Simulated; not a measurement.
LaScN2 as one 4-atom ordering (P3m1) on the wurtzite lattice, relaxed with r2SCAN. The symmetry is P3m1 (No. 156, trigonal); a = 3.820 Å, c = 5.720 Å in the conventional setting, 18.07 Å³ an atom. Around Sc lie 4 N at 2.04–2.24 Å; around La lie 4 N at 2.32–2.57 Å; around N lie 1 Sc at 2.04 Å and 3 La at 2.32 Å; around N lie 3 Sc at 2.24 Å and 1 La at 2.57 Å.

```cif
data_structure
_symmetry_space_group_name_H-M 'P3m1'
_symmetry_Int_Tables_number 156
_cell_length_a 3.8199
_cell_length_b 3.8199
_cell_length_c 5.7196
_cell_angle_alpha 90.000
_cell_angle_beta 90.000
_cell_angle_gamma 120.000
_cell_volume 72.28
loop_
_atom_site_label
_atom_site_type_symbol
_atom_site_symmetry_multiplicity
_atom_site_Wyckoff_symbol
_atom_site_fract_x
_atom_site_fract_y
_atom_site_fract_z
_atom_site_occupancy
Sc1 Sc 1 b 0.33333 0.66667 0.99611 1
La1 La 1 c 0.66667 0.33333 0.47649 1
N1 N 1 b 0.33333 0.66667 0.35227 1
N2 N 1 c 0.66667 0.33333 0.92513 1
```

4 runs of the program on this cell differ in the functional (and in the settings that go with it). Levels are in eV from each run's valence top; v1 is the last filled band, c1 the first empty one.

Run A, mean stress -0.8 GPa (compression positive):

| point | v2 | v1 | c1 | c2 |
| --- | --- | --- | --- | --- |
| Γ | -1.22 | -0.46 | 3.69 | 5.54 |
| M | -0.36 | 0.00 | 4.10 | 5.10 |
| K | -0.90 | -0.07 | 4.18 | 4.28 |
| A | -1.35 | -1.35 | 4.87 | 5.97 |
| L | -0.33 | -0.09 | 5.13 | 5.48 |
| H | -0.49 | -0.35 | 4.50 | 4.95 |

Run B, mean stress 0.0 GPa (compression positive):

| point | v2 | v1 | c1 | c2 |
| --- | --- | --- | --- | --- |
| Γ | -1.08 | -0.34 | 2.35 | 3.88 |
| M | -0.25 | 0.00 | 2.76 | 3.45 |
| K | -0.71 | -0.05 | 2.78 | 2.86 |
| A | -1.20 | -1.20 | 3.20 | 4.43 |
| L | -0.26 | -0.05 | 3.61 | 3.85 |
| H | -0.47 | -0.27 | 3.16 | 3.38 |

Run C, mean stress +0.8 GPa (compression positive):

| point | v2 | v1 | c1 | c2 |
| --- | --- | --- | --- | --- |
| Γ | -1.02 | -0.32 | 1.99 | 3.50 |
| M | -0.20 | 0.00 | 2.46 | 3.10 |
| K | -0.68 | -0.05 | 2.49 | 2.53 |
| A | -1.13 | -1.13 | 2.83 | 3.99 |
| L | -0.23 | -0.04 | 3.28 | 3.45 |
| H | -0.45 | -0.27 | 2.87 | 3.04 |

Run D, mean stress -0.9 GPa (compression positive):

| point | v2 | v1 | c1 | c2 |
| --- | --- | --- | --- | --- |
| Γ | -1.19 | -0.44 | 3.01 | 4.80 |
| M | -0.34 | 0.00 | 3.39 | 4.37 |
| K | -0.87 | -0.06 | 3.47 | 3.56 |
| A | -1.32 | -1.32 | 4.15 | 5.26 |
| L | -0.31 | -0.08 | 4.42 | 4.75 |
| H | -0.48 | -0.33 | 3.80 | 4.22 |

**Question.** Match the runs to PBE, r2SCAN, HSE06, PBE0.

**Answer.** A is PBE0, B is r2SCAN, C is PBE, D is HSE06. In order of the gap: PBE 1.99, r2SCAN 2.35, HSE06 3.01, PBE0 3.69 eV. The stress vanishes for r2SCAN, which relaxed the cell.

Spin-unpolarised throughout. Whether this structure exists isn't addressed.

Spin-orbit coupling is left out.

The stress of a hybrid is loosely converged in these runs.

The meshes of the hybrids are coarse, so their gaps aren't converged to the digits shown.

Wall time of the runs with 4 atoms in the input: PBE band structure, 4.5 s; r2SCAN single point, 7.8 s; PBE relaxation, 15 s; r2SCAN relaxation, 31 s; HSE06 single point, 93 s; PBE0 single point, 1.7 min. They ran on 2 threads of Intel Xeon Gold 6455B (Sapphire Rapids). Launch command: `dft run input.yaml --threads 2 --pin off --max-ram 2211MiB --backend cpu --events-out ev --progress --plain --runs-dir out`. Each time covers all that its run computed. The hosts were shared, and the program was a development build.
